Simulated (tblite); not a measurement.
## GaN: one setting at a time in tblite

Simulated with tblite 0.8.0. This is a test of settings. The cell was built from a prototype and was relaxed with r2SCAN in plane waves (unnamed code). Not every such cell is a known phase. All runs are without spin polarisation.

The symmetry is P6_3/mmc (No. 194, hexagonal); a = 3.300 Å, c = 4.756 Å in the conventional setting, 11.21 Å³ an atom. Ga has 3 N at 1.91 Å; N has 3 Ga at 1.91 Å.

The base run uses GFN2-xTB on a cluster of 72 atoms.

```python
import json
from ase import Atoms
from ase.build import make_supercell
from ase.units import Bohr, GPa, Hartree
from tblite.interface import Calculator

atoms = Atoms(['Ga', 'Ga', 'N', 'N'],
              cell=[[3.30003478, 0.0, 0.0], [-1.65001739, 2.85791395, 0.0], [0.0, 0.0, 4.75587483]],
              scaled_positions=[[0.333333333, 0.666666667, 0.25], [0.666666667, 0.333333333, 0.75], [0.666666667, 0.333333333, 0.25], [0.333333333, 0.666666667, 0.75]],
              pbc=True)
cluster = make_supercell(atoms, [[3, 0, 0], [0, 3, 0], [0, 0, 2]])
calc = Calculator('GFN2-xTB', cluster.numbers, cluster.positions / Bohr, lattice=cluster.cell[:] / Bohr, periodic=cluster.pbc)
calc.set('temperature', 0.02 / Hartree)
calc.set('max-iter', 150)
res = calc.singlepoint()
levels = res.get('orbital-energies') * Hartree
nv = round(res.get('orbital-occupations').sum() / 2)
cells = len(cluster) // len(atoms)
out = {'energy_per_cell': res.get('energy') * Hartree / cells, 'homo': levels[nv - 1], 'lumo': levels[nv],
       'stress': (-res.get('virial') * Hartree / cluster.get_volume() / GPa).tolist(), 'charges': res.get('charges')[:len(atoms)].tolist(), 'electrons': 2 * nv / cells}
json.dump(out, open('results.json', 'w'))
for key, value in out.items():
    print(key, value)
```

Command: `python run.py`. It took 8.4 s on 1 thread of Arm Neoverse V2 (shared host), peak memory 0.12 GiB.

It converged with a gap of 1.09 eV and a pressure of -6.30 GPa (positive in compression). xTB was fitted to molecules, so gaps, charges and pressures of solids can be far off.

Each further run moved one setting: mixer-damping (damping of the charge mixer); accuracy (scale of the thresholds); max-iter (limit on cycles); cluster (size of the cluster in conventional cells). Changes are from the base run, which isn't itself converged in every setting; energies of another Hamiltonian, functional, basis or charge aren't compared, and those at a high electronic temperature are mostly its entropy term.

| setting | how it ended | gap change (eV) | energy change (meV/atom) | pressure change (GPa) | time (s) |
| --- | --- | --- | --- | --- | --- |
| mixer-damping = 0.1 | converged | 0.00 | 0.0 | 0.00 | 8.5 |
| accuracy = 10.0 | converged | 0.00 | 0.0 | 0.00 | 7.5 |
| mixer-damping = 0.7 | converged | 0.00 | 0.0 | 0.00 | 8.4 |
| max-iter = 5 (poor on purpose) | not converged | – | – | – | 8 |
| cluster = 1x1x1 (poor on purpose) | converged | -0.15 | 2959.3 | -8.85 | 1.1 |

mixer-damping = 0.1 changes nothing that matters here. accuracy = 10.0 changes nothing that matters here. mixer-damping = 0.7 changes nothing that matters here. With max-iter = 5 the cycle ended unconverged.

The end of the log, shortened, for max-iter = 5:

```
------------------------------------------------------------
  cycle        total energy    energy error   density error
------------------------------------------------------------
      1     -138.9553478746  -1.3962252E+02   3.8815010E-01
      2     -140.2577647464  -1.3024169E+00   3.0923981E-01
      3     -146.7468587575  -6.4890940E+00   2.4153723E-01
      4     -149.8734747688  -3.1266160E+00   1.1363342E-01
      5     -150.3364358054  -4.6296104E-01   6.6193183E-02
------------------------------------------------------------
 total:                                   7.554 sec
tblite.exceptions.TBLiteRuntimeError: SCF not converged in 5 cycles
```
